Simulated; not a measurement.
An input:

```yaml
crystal:
  lattice:
    - [3.7227087095, 0.0, 0.0]
    - [-1.8613543548, 3.2239603134, 0.0]
    - [0.0, 0.0, 6.1331410515]
  atoms:
    - { symbol: Ca, position: [0.3333333333, 0.6666666667, 0.25] }
    - { symbol: Ca, position: [0.6666666667, 0.3333333333, 0.75] }
hamiltonian:
  xc: lda
  pseudopotentials:
    kind: paw
    paw:
      Ca: "pseudopotentials/Ca.paw"
basis:
  ecutwfc: 420
  fft_grid_basis: typed
kpoints:
  mp_grid: { grid: [11, 11, 6], shift: [0, 0, 0] }
magnetization:
  spin_polarized: false
scf:
  occupations: { method: fermi_dirac, width: 0.1 }
  lower_state_search: "off"
output:
  stress: true
```

Output

```
Warning: the record states the generating functional pbe (its physics header spells it `PBE`), which answers neither for hamiltonian.xc's functional nor for the lda family's — results may be inconsistent (PPs are generated against a specific XC)
Engine: dft, aarch64-unknown-linux-gnu
Pseudopotentials: kind: paw
Pseudopotential: Ca, paw, valence charge 10, recommended cutoff 420 eV (normal) 
Functional definition: SPW92
  exchange = slater_x
  correlation = pw_c
Crystal: 2 atoms, lattice volume = 73.609 Å³
Basis set: ecut = 420 eV, 1425 PW (Γ)
Bands: 14, of which v1, the nominal top of the filled ones, is band 10 counted from 1 (9 counted from 0)
Symmetry: 24 space group operations
Space group: P63/mmc (ITA 194), of the structure as read, at distance tolerance 4.2e-5 Å
k-points: 64 of 726
Non-local potential: Ca, projectors of the file, l = 0: 3, l = 1: 2, l = 2: 2
PAW form: soft (Blöchl's): semilocal exchange-correlation on the pseudo side does not see the compensation charge
PAW frozen core: Ca, regenerated for the run's functional, and the local potential with it (the file was generated under x = pbe(κ = 0.804, μ = 0.2195149727645171), c = pbe(β = 0.06672455060314922))
PAW one-centre angular grid: Ca, 110 points (default); XC on 64 Gauss nodes
Initial density: superposition of atomic densities (neutral atoms: chi_scale 0, normalization atom), corrected by the library's trained network
Initial wavefunctions: pseudopotential atomic-orbital guess
Functional: x = slater, c = lda
SCF iter   1: F=—  HF=-3545.234077 eV  |F-HF|=—  |Δ(HF+E_count)|=         —  Δρ=3.98e-3  dr2=6.22e-3  ethr=1.77e-3  ⟨swp⟩=6.8  Hψ=5715  notcnv=0
SCF iter   2: F=—  HF=-3545.233991 eV  |F-HF|=—  |Δ(HF+E_count)|=   8.60e-5  Δρ=2.19e-3  dr2=1.86e-3  ethr=3.11e-5  ⟨swp⟩=8.5  Hψ=9767  notcnv=0
automatic band count: the SCF goes on with 18 bands, as 14 were too few: the levels above may hold too much charge
SCF iter   3: F=—  HF=-3545.234094 eV  |F-HF|=—  |Δ(HF+E_count)|=   1.03e-4  Δρ=3.32e-4  dr2=1.02e-4  ethr=9.32e-6  ⟨swp⟩=2.0  Hψ=1873  notcnv=0
SCF iter   4: F=—  HF=-3545.234107 eV  |F-HF|=—  |Δ(HF+E_count)|=   1.23e-5  Δρ=8.17e-5  dr2=5.92e-6  ethr=5.08e-7  ⟨swp⟩=1.0  Hψ=1152  notcnv=0
SCF iter   5: F=—  HF=-3545.234105 eV  |F-HF|=—  |Δ(HF+E_count)|=   1.30e-6  Δρ=1.08e-5  dr2=1.22e-7  ethr=2.96e-8  ⟨swp⟩=1.4  Hψ=1195  notcnv=0
SCF iter   6: F=-3545.234105 eV  HF=-3545.234105 eV  |F-HF|=3.05e-9  |Δ(HF+E_count)|=   1.89e-8  Δρ=3.44e-6  dr2=9.65e-9  ethr=5.00e-10  ⟨swp⟩=4.0  Hψ=2965  notcnv=0
SCF 1 converged in 6 iterations: F = -3545.234105 eV  dr2 = 9.65e-9
SCF converged after 6 iterations
Free energy (F): -3545.234105 eV
Harris-Foulkes:  -3545.234105 eV  (|F-HF|=3.05e-9)
Internal energy: -3545.150230 eV  (E = F + TS)
E sigma→0 (E₀):  -3545.192167 eV
Entropy (-TS):   -0.083876 eV (-41.938 meV/atom)
Fermi energy:    5.758193 eV
--- Per-component energies (eV) ---
  E_band       = -326.559768
  E_kinetic    = 552.853558
  E_local      = -1619.417408  (includes V_loc(G=0)·N_el)
  E_nonlocal   = 134.692875
  E_hartree    = 537.328834
  E_xc         = -268.436076
  E_vxc        = -337.381891  (∫ρ·V_xc dr)
  E_paw        = -1632.468053  (= ΣΔE_a)
  E_vpaw       = -131.965409  (= ΣTr[D̂ρ^β])
  E_aug_tail   = -0.000010  (compensation charges beyond the density's cutoff)
  E_ewald      = -1250.270281
  E_core_change = 0.566332  (= ΣΔE_core)
  E_smearing   = -0.083876  (= −TS)
  E_closure    = -0.000000  (closes the sum)
  Σ components = -3545.234105   (vs F -3545.234105, Δ=0.00e0)
--- Stress (GPa, compression-positive) ---
        0.820722      -0.000000      -0.000000
       -0.000000       0.820722      -0.000000
       -0.000000      -0.000000       0.816242
  P = ⅓ Tr σ = 0.8192 GPa (8.192 kbar)
```

Timing: the run behind this (2 atoms in its input) needed 2.2 s of wall time on 2 threads of Arm Neoverse V1. The host was shared, so the time is rough. The program was a development build.
